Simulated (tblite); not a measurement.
Settings test, tblite on Ga₂BiP

Simulated with tblite 0.8.0. This is a test of settings. The cell was built from a prototype and was relaxed with r2SCAN in plane waves (unnamed code). It may be hypothetical. All runs are without spin polarisation.

It is trigonal, R3m (No. 160); conventional cell a = 4.166 Å, c = 20.595 Å, 25.80 Å³ an atom. Around P lie 4 Ga at 2.36–2.49 Å; around Bi lie 4 Ga at 2.65–2.75 Å; around Ga lie 3 P at 2.49 Å and 1 Bi at 2.75 Å; around Ga lie 1 P at 2.36 Å and 3 Bi at 2.65 Å.

The base run uses GFN1-xTB on a cluster of 108 atoms.

```python
import json
from ase import Atoms
from ase.build import make_supercell
from ase.units import Bohr, GPa, Hartree
from tblite.interface import Calculator

atoms = Atoms(['P', 'Bi', 'Ga', 'Ga'],
              cell=[[2.08305876, 1.20265454, 6.86497059], [-2.08305876, 1.20265454, 6.86497059], [0.0, -2.40530908, 6.86497059]],
              scaled_positions=[[-0.000138338, -0.000138338, -0.000138338], [0.501246473, 0.501246473, 0.501246473], [0.634673768, 0.634673768, 0.634673768], [0.114218097, 0.114218097, 0.114218097]],
              pbc=True)
cluster = make_supercell(atoms, [[0, 3, -3], [3, -3, 0], [-1, -1, -1]])
calc = Calculator('GFN1-xTB', cluster.numbers, cluster.positions / Bohr, lattice=cluster.cell[:] / Bohr, periodic=cluster.pbc)
calc.set('temperature', 0.02 / Hartree)
calc.set('max-iter', 150)
res = calc.singlepoint()
levels = res.get('orbital-energies') * Hartree
nv = round(res.get('orbital-occupations').sum() / 2)
cells = len(cluster) // len(atoms)
out = {'energy_per_cell': res.get('energy') * Hartree / cells, 'homo': levels[nv - 1], 'lumo': levels[nv],
       'stress': (-res.get('virial') * Hartree / cluster.get_volume() / GPa).tolist(), 'charges': res.get('charges')[:len(atoms)].tolist(), 'electrons': 2 * nv / cells}
json.dump(out, open('results.json', 'w'))
for key, value in out.items():
    print(key, value)
```

Command: `python run.py`. It took 11 s on 1 thread of Arm Neoverse V2 (shared host), peak memory 0.19 GiB.

It converged with no gap at the points read and a pressure of 9.31 GPa (positive in compression). xTB was fitted to molecules, so gaps, charges and pressures of solids can be far off.

Each further run moved one setting: temperature (electronic temperature in eV); charge (charge of the whole cluster); cluster (size of the cluster in conventional cells). Changes are from the base run, which isn't itself converged in every setting; energies of another Hamiltonian, functional, basis or charge aren't compared, and those at a high electronic temperature are mostly its entropy term.

```tsv
setting	how it ended	gap change (eV)	energy change (meV/atom)	pressure change (GPa)	time (s)
temperature = 0.001	converged	0.00	0.8	0.00	15
temperature = 0.1	converged	0.00	-5.3	0.08	9.6
temperature = 0.3	converged	0.00	-34.6	0.41	9.7
charge = 2.0 (poor on purpose)	converged	–	–	–	11
cluster = 1x1x1 (poor on purpose)	converged	0.00	4156.6	47.27	1.1
```

temperature = 0.001 changes nothing that matters here.

Spin-orbit coupling is left out; in compounds of Pb, Bi, Tl or Hg it can lower a gap by up to about 1 eV, split its edges or invert the bands.
